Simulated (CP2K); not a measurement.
# CuO (Pm-3m) in CP2K: reference runs

Reference runs on CuO: the cell as given and a disturbed copy.

Program: CP2K 2026.2. These are calculated values, not measurements. Logs are shortened: lines on timing, memory, paths and dates and some standing lists are left out, and cuts for length are marked.

**1. The structure**

The structure is cubic, space group Pm-3m (No. 221). The conventional cell has a = 2.553 Å, b = 2.553 Å, c = 2.553 Å, α = 90.00°, β = 90.00°, γ = 90.00°. Cu (site symmetry m-3m) is surrounded by 8 O at 2.21 Å. Around O (site symmetry m-3m) lie 8 Cu at 2.21 Å.

Measurements of this composition are mostly on another form, of space group No. 15.

**2. Single point, PBE**

File cuo_scf.inp:

```
&GLOBAL
  PROJECT cuo_scf
  RUN_TYPE ENERGY_FORCE
  PRINT_LEVEL LOW
&END GLOBAL
&FORCE_EVAL
  METHOD QS
  STRESS_TENSOR ANALYTICAL
  &DFT
    BASIS_SET_FILE_NAME BASIS_MOLOPT_UZH
    POTENTIAL_FILE_NAME POTENTIAL_UZH
    &MGRID
      CUTOFF 600
      REL_CUTOFF 60
      NGRIDS 5
    &END MGRID
    &QS
      METHOD GPW
      EPS_DEFAULT 1.0E-10
    &END QS
    &KPOINTS
      SCHEME MONKHORST-PACK 10 10 10
      GAMMA_CENTERED T
      SYMMETRY T
      SYMMETRY_BACKEND SPGLIB
    &END KPOINTS
    &SCF
      SCF_GUESS ATOMIC
      EPS_SCF 1.0E-6
      MAX_SCF 100
      ADDED_MOS 13
      CHOLESKY OFF
      EPS_EIGVAL 1.0E-7
      &DIAGONALIZATION ON
        ALGORITHM STANDARD
      &END DIAGONALIZATION
      &MIXING ON
        METHOD BROYDEN_MIXING
        ALPHA 0.4
        BETA 1.5
        NBUFFER 8
      &END MIXING
      &SMEAR ON
        METHOD FERMI_DIRAC
        ELECTRONIC_TEMPERATURE 580.23
      &END SMEAR
    &END SCF
    &XC
      &XC_FUNCTIONAL PBE
      &END XC_FUNCTIONAL
    &END XC
    &PRINT
      &KPOINTS ON
      &END KPOINTS
      &MULLIKEN ON
      &END MULLIKEN
      &MO ON
        ENERGIES T
        OCCUPATION_NUMBERS T
        &EACH
          QS_SCF 0
        &END EACH
        ADD_LAST NUMERIC
      &END MO
      &LOWDIN ON
      &END LOWDIN
      &HIRSHFELD ON
        SHAPE_FUNCTION DENSITY
      &END HIRSHFELD
    &END PRINT
  &END DFT
  &SUBSYS
    &CELL
      A 2.5525506100 0.0000000000 0.0000000000
      B 0.0000000000 2.5525506100 0.0000000000
      C 0.0000000000 0.0000000000 2.5525506100
      PERIODIC XYZ
    &END CELL
    &COORD
      SCALED
      Cu  0.0000000000 0.0000000000 0.0000000000
      O   0.5000000000 0.5000000000 0.5000000000
    &END COORD
    &KIND Cu
      BASIS_SET TZVP-MOLOPT-PBE-GTH-q11
      POTENTIAL GTH-PBE-q11
    &END KIND
    &KIND O
      BASIS_SET TZVP-MOLOPT-PBE-GTH-q6
      POTENTIAL GTH-PBE-q6
    &END KIND
    &PRINT
      &ATOMIC_COORDINATES ON
      &END ATOMIC_COORDINATES
      &CELL ON
      &END CELL
    &END PRINT
  &END SUBSYS
  &PRINT
    &FORCES ON
    &END FORCES
    &STRESS_TENSOR ON
    &END STRESS_TENSOR
  &END PRINT
&END FORCE_EVAL
```

Potentials or basis: POTENTIAL_UZH Cu GTH-PBE-q11, O GTH-PBE-q6; TZVP-MOLOPT-PBE-GTH basis.

On the command line:

```bash
$ OMP_NUM_THREADS=2 cp2k.psmp -i cuo_scf.inp -o cuo_scf.out
```

cuo_scf.out:

```text

 CP2K| version string:                                       CP2K version 2026.2
 CP2K| Input file name                                               cuo_scf.inp

 GLOBAL| Force Environment number                                              1
 GLOBAL| Basis set file name                                    BASIS_MOLOPT_UZH
 GLOBAL| Potential file name                                       POTENTIAL_UZH
 GLOBAL| MM Potential file name                                     MM_POTENTIAL
 GLOBAL| Coordinate file name                                      __STD_INPUT__
 GLOBAL| Method name                                                        CP2K
 GLOBAL| Project name                                                    cuo_scf
 GLOBAL| Run type                                                   ENERGY_FORCE
 GLOBAL| FFT library                                                       FFTW3
[... 5 lines left out ...]
 GLOBAL| Global print level                                                  LOW
 GLOBAL| Total number of message passing processes                             1
 GLOBAL| Number of threads for this process                                    2
 GLOBAL| CPU model name                                                  UNKNOWN

 CELL| Volume [angstrom^3]:                                            16.631181
 CELL| Vector a [angstrom]:       2.553     0.000     0.000   |a| =     2.552551
 CELL| Vector b [angstrom]:       0.000     2.553     0.000   |b| =     2.552551
 CELL| Vector c [angstrom]:       0.000     0.000     2.553   |c| =     2.552551
 CELL| Angle (b,c), alpha [degree]:                                    90.000000
 CELL| Angle (a,c), beta  [degree]:                                    90.000000
 CELL| Angle (a,b), gamma [degree]:                                    90.000000
 CELL| Numerically orthorhombic:                                             YES
 CELL| Periodicity                                                           XYZ

 CELL_REF| Volume [angstrom^3]:                                        16.631181
 CELL_REF| Vector a [angstrom     2.553     0.000     0.000   |a| =     2.552551
 CELL_REF| Vector b [angstrom     0.000     2.553     0.000   |b| =     2.552551
 CELL_REF| Vector c [angstrom     0.000     0.000     2.553   |c| =     2.552551
 CELL_REF| Angle (b,c), alpha [degree]:                                90.000000
 CELL_REF| Angle (a,c), beta  [degree]:                                90.000000
 CELL_REF| Angle (a,b), gamma [degree]:                                90.000000
 CELL_REF| Numerically orthorhombic:                                         YES
 CELL_REF| Periodicity                                                       XYZ

[... 9 lines left out ...]

  Total number of            - Atomic kinds:                                   2
                             - Atoms:                                          2
                             - Shell sets:                                     2
                             - Shells:                                        17
                             - Primitive Cartesian functions:                 11
                             - Cartesian basis functions:                     58
                             - Spherical basis functions:                     51

  Maximum angular momentum of- Orbital basis functions:                        3
                             - Local part of the GTH pseudopotential:          2
                             - Non-local part of the GTH pseudopotential:      4

 MODULE QUICKSTEP: ATOMIC COORDINATES IN ANGSTROM

   Atom Kind Element         X             Y             Z       Z(eff)     Mass
      1    1 Cu   29      0.000000      0.000000      0.000000  11.0000  63.5460
      2    2 O     8      1.276275      1.276275      1.276275   6.0000  15.9994

 SCF PARAMETERS         Density guess:                                    ATOMIC
[... 9 lines left out ...]
                        --------------------------------------------------------
                        level_shift [a.u.]:                             0.000000
                        added MOs                                        13    0
                        --------------------------------------------------------
                        Mixing method:                            BROYDEN_MIXING
                                                charge density mixing in g-space
                        --------------------------------------------------------
                        Smear method:                                FERMI_DIRAC
                        Electronic temperature [K]:                        580.2
                        Electronic temperature [a.u.]:                  1.84E-03
                        Accuracy threshold:                             1.00E-10
                        --------------------------------------------------------
                        No outer SCF

 *******************************************************************************
                                    Kpoints
[... 12 lines left out ...]
 BRILLOUIN|     2           0.02400       -0.40000       -0.40000       -0.30000
 BRILLOUIN|     3           0.02400       -0.40000       -0.40000       -0.20000
 BRILLOUIN|     4           0.02400       -0.40000       -0.40000       -0.10000
 BRILLOUIN|     5           0.01200       -0.40000       -0.40000        0.00000
 BRILLOUIN|     6           0.01200       -0.40000       -0.40000        0.50000
[... 32 lines left out ...]
 BRILLOUIN|    39           0.01200       -0.20000       -0.20000        0.00000
 BRILLOUIN|    40           0.01200       -0.20000       -0.20000        0.50000
 [... further k-points ...]
 *******************************************************************************

 Extrapolation method: initial_guess

 Number of electrons:                                                         17
 Number of occupied orbitals:                                                  9
 Number of molecular orbitals:                                                22

 Number of orbital functions:                                                 51
 Number of independent orbital functions:                                     51

 SCF WAVEFUNCTION OPTIMIZATION

  Step     Update method      Time    Convergence         Total energy    Change
  ------------------------------------------------------------------------------
     1 NoMix/Diag. 0.40E+00   10.6     1.56185613       -63.9111560774 -6.39E+01
     2 Broy./Diag. 0.40E+00    6.6     0.10494179       -62.4125135034  1.50E+00
     3 Broy./Diag. 0.40E+00    6.6     0.05991359       -63.3588840874 -9.46E-01
     4 Broy./Diag. 0.40E+00    6.6     0.00526137       -63.7886204916 -4.30E-01
     5 Broy./Diag. 0.40E+00    6.6     0.00636214       -63.7557335090  3.29E-02
     6 Broy./Diag. 0.40E+00    6.6     0.00160980       -63.7462234321  9.51E-03
     7 Broy./Diag. 0.40E+00    6.6     0.00061247       -63.7485050036 -2.28E-03
     8 Broy./Diag. 0.40E+00    6.6     0.00009953       -63.7475620134  9.43E-04
     9 Broy./Diag. 0.40E+00    6.6     0.00009538       -63.7474811683  8.08E-05
    10 Broy./Diag. 0.40E+00    6.6     0.00000336       -63.7474483491  3.28E-05
    11 Broy./Diag. 0.40E+00    6.7     0.00000308       -63.7474414970  6.85E-06
    12 Broy./Diag. 0.40E+00    6.6     0.00000025       -63.7474392163  2.28E-06

  *** SCF run converged in    12 steps ***

  Electronic density on regular grids:        -16.9999999991        0.0000000009
  Core density on regular grids:               16.9999999986       -0.0000000014
  Total charge density on r-space grids:       -0.0000000005
  Total charge density g-space grids:          -0.0000000005

  Overlap energy of the core charge distribution:               0.00000000786158
  Self energy of the core charge distribution:               -106.20992068411844
  Core Hamiltonian energy:                                     34.13819779725930
  Hartree energy:                                              19.56964660711456
  Exchange-correlation energy:                                -11.24457798220749
  Electronic entropic energy:                                  -0.00078496241904
  Fermi energy:                                                 0.28837674853027

  Total energy:                                               -63.74743921631692
  Total energy (extrapolated to T->0):                        -63.74704673510740

 MO| EIGENVALUES AND OCCUPATION NUMBERS FOR K POINT 1
 MO|
 MO|  Index      Eigenvalue [a.u.]        Eigenvalue [eV]             Occupation
 MO|      1              -0.341798              -9.300790               2.000000
 MO|      2               0.052345               1.424369               2.000000
 MO|      3               0.052345               1.424369               2.000000
 MO|      4               0.065436               1.780615               2.000000
 MO|      5               0.229500               6.245014               2.000000
 MO|      6               0.229500               6.245014               2.000000
[... 378 lines left out ...]
 MO|     21               1.784473              48.557969               0.000000
 MO|     22               1.788286              48.661730               0.000000
 MO| Sum:                                                              16.578808
 MO| E(Fermi):            0.288377 a.u.          7.847130 eV

 [... the levels of further k-points ...]

 !-----------------------------------------------------------------------------!
                     Mulliken Population Analysis

 #  Atom  Element  Kind  Atomic population                           Net charge
       1     Cu       1         10.133983                              0.866017
       2     O        2          6.866017                             -0.866017
 # Total charge                             17.000000                 -0.000000

 !-----------------------------------------------------------------------------!

 !-----------------------------------------------------------------------------!
                           Hirshfeld Charges

  #Atom  Element  Kind  Ref Charge     Population                    Net charge
      1       Cu     1      11.000         10.840                         0.160
      2       O      2       6.000          6.160                        -0.160

  Total Charge                                                            0.000
 !-----------------------------------------------------------------------------!

 LOWDIN POPULATION ANALYSIS

 #  Atom  Element  Kind  Atomic population                           Net charge
       1     Cu       1         11.885132                             -0.885132
       2     O        2          5.114868                              0.885132
 # Total charge                             17.000000                 -0.000000

 ENERGY| Total FORCE_EVAL ( QS ) energy [hartree]            -63.747439191309887

 FORCES| Atomic forces [hartree/bohr]
 FORCES|   Atom     x               y               z               |f|
 FORCES|      1  2.58056382E-09  2.58030162E-09  2.58105185E-09   4.46979806E-09
 FORCES|      2 -2.48818918E-10 -2.48552280E-10 -2.49296278E-10   4.31088997E-10
 FORCES| Sum     2.33174490E-09  2.33174934E-09  2.33175557E-09
 FORCES| Total atomic force                                       4.03870936E-09

 STRESS| Analytical stress tensor [bar]
 STRESS|                        x                   y                   z
 STRESS|      x        2.39769516174E+05   3.22071108693E-03   3.26047419934E-03
 STRESS|      y        3.22071108693E-03   2.39769553354E+05   3.17699835372E-03
 STRESS|      z        3.26047419934E-03   3.17699835372E-03   2.39769379738E+05
 STRESS| 1/3 Trace                                             2.39769483089E+05
 STRESS| Determinant                                           1.37842049249E+16

 STRESS| Eigenvectors and eigenvalues of the analytical stress tensor [bar]
 STRESS|                        1                   2                   3
 STRESS| Eigenvalues   2.39769379605E+05   2.39769515962E+05   2.39769553700E+05
 STRESS|      x          -0.023443084057      0.995914480413      0.087205329612
 STRESS|      y          -0.017842469595     -0.087632211618      0.995993093232
 STRESS|      z           0.999565939840      0.021793191363      0.019823943139
```

It took 98 s on 2 threads of Arm Neoverse V2, shared host; peak memory 0.41 GiB.

What came out:

| Item | Value |
| --- | --- |
| Free energy | -1734.6560 eV |
| Pressure | 24.0 GPa |
| Band gap on the k mesh | none (metal or under the smearing width) |
| Mulliken charges | Cu +0.87; O -0.87 e |
| Hirshfeld charges | Cu +0.16; O -0.16 e |

Levels at points of the mesh, in eV from the Fermi level:
```csv
k point,band 6,band 7,band 8,band 9,band 10,band 11,band 12,band 13
"(0.00, 0.00, 0.00)",-2.19,-1.73,-1.73,-1.73,1.12,17.88,17.88,20.54
"(0.00, 0.00, 0.50)",-1.65,-1.26,0.46,0.46,6.79,8.56,18.20,18.20
"(0.00, 0.50, 0.50)",-2.27,-2.26,-1.28,-1.12,5.51,11.91,11.91,20.30
"(0.50, 0.50, 0.50)",-1.25,0.41,0.41,0.41,6.93,6.93,6.93,14.05
```

Caveat: Mulliken charges move with the basis; so large a pressure means that the cell lies far from this level's equilibrium, or that cutoff or potentials fall short; the basis of atomic orbitals isn't converged, which shifts pressures, moduli and gaps; an odd number of electrons without spin polarisation forces a metal; a magnetic or distorted state may lie lower; the run has no spin polarisation; semilocal functionals often make such compounds metallic where correlation or magnetic order opens a gap, which also shifts bond lengths. With open d or f shells a metallic result of PBE can be an artefact of self-interaction; +U or a hybrid may open a gap.

(Continued in part 2 of 2.)
